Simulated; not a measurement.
Structure: a 10-atom cell of BaCaTi2O6 built on tetragonal BaTiO3 (relaxed group Pmm2), at its r2SCAN minimum. The symmetry is Pmm2 (No. 25, orthorhombic); conventional cell a = 3.888 Å, b = 7.772 Å, c = 4.100 Å, 12.39 Å³ an atom. Ca is surrounded by 8 O at 2.44–2.71 Å; Ti is surrounded by 6 O at 1.80–2.30 Å; O is surrounded by 2 Ti at 1.96 Å and 1 Ca at 2.44 Å and 2 Ba at 2.77–2.99 Å; O is surrounded by 2 Ti at 1.91 Å and 2 Ca at 2.44 Å; O is surrounded by 2 Ti at 1.80–2.30 Å and 2 Ca at 2.71 Å and 2 Ba at 2.84 Å; Ba is surrounded by 12 O at 2.77–2.99 Å; O is surrounded by 2 Ti at 2.01 Å and 4 Ba at 2.77–2.88 Å.

```
CELL_PARAMETERS angstrom
3.88770 0.00000 0.00000
0.00000 7.77216 0.00000
0.00000 0.00000 4.09987
ATOMIC_POSITIONS crystal
Ca 0.50000 0.00000 0.33784
Ti 0.00000 0.75773 0.89618
O 0.50000 0.75970 0.95392
O 0.00000 0.00000 0.97737
O 0.00000 0.76619 0.45657
Ba 0.50000 0.50000 0.41647
Ti 0.00000 0.24227 0.89618
O 0.50000 0.24030 0.95392
O 0.00000 0.50000 0.93498
O 0.00000 0.23381 0.45657
```

The questions ask for values computed with a PAW code on this geometry. Non-magnetic throughout. Whether this structure exists isn't addressed.

Given (6×4×6 mesh): The r2SCAN gap is indirect, 2.44 eV (U to Γ), below the direct gap of 2.83 eV at Z.

Q: How does the gap change from r2SCAN to PBE (6×4×6)?

A: With PBE the valence top lies at U and the conduction bottom at Γ, 2.06 eV higher; the smallest vertical gap, at Z, is 2.45 eV. The gap differs by -0.38 eV from r2SCAN's.

Q: Estimate the gap with HSE06 on 4×2×4.

A: HSE06 gives an indirect gap of 3.55 eV, from U to Γ; the least direct gap is 3.97 eV at Z. The gap differs by +1.11 eV from r2SCAN's.

Q: What are ε∞ and the Born charges with r2SCAN?

A: The clamped-ion dielectric constant comes out as 5.38, 5.36 and 4.76 along x, y and z. Born charges, averaged over directions: Ca +2.52, Ti +6.07, O -3.08 to -2.59, Ba +2.74 e. The program notes that the ground state's band table doesn't vouch for all the bands that the response reads.

Q: Relaxed again with PBEsol, is the cell stable at the zone centre, and where do its optical modes lie?

A: All optical modes at Γ are real, from 121 to 746 cm⁻¹ without the longitudinal term; this says nothing of other wave vectors. With the long-range field the highest mode reaches 808 cm⁻¹.

Q: What do these levels agree on?

A: r2SCAN covers 25 % of the step from PBE to HSE06. Among these functionals the gap stays indirect.

The meshes of the hybrids are coarse, so their gaps aren't converged to the digits shown.

Run times: 10 timed runs behind this took 28 s to 5.9 min of wall time each (median 1.9 min), on 2 threads of AMD EPYC 7R13 (Zen 3), plus one NVIDIA H100 GPU for 5 of the runs. For example: PBE band structure, 28 s on 2 threads; r2SCAN single point, 35 s on 2 threads; HSE06 single point, 83 s on one NVIDIA H100 GPU, with 2 threads; PBEsol relaxation, 4.4 min on 2 threads; r2SCAN relaxation, 4.5 min on 2 threads; PBE relaxation, 5.9 min on 2 threads. Launch command of the longest: `dft run input.yaml --threads 2 --pin off --max-ram 29491MiB --backend cpu --events-out ev --progress --plain --runs-dir out`. Each time covers all that its run computed. The hosts were shared, so the times are rough. The program was a development build.
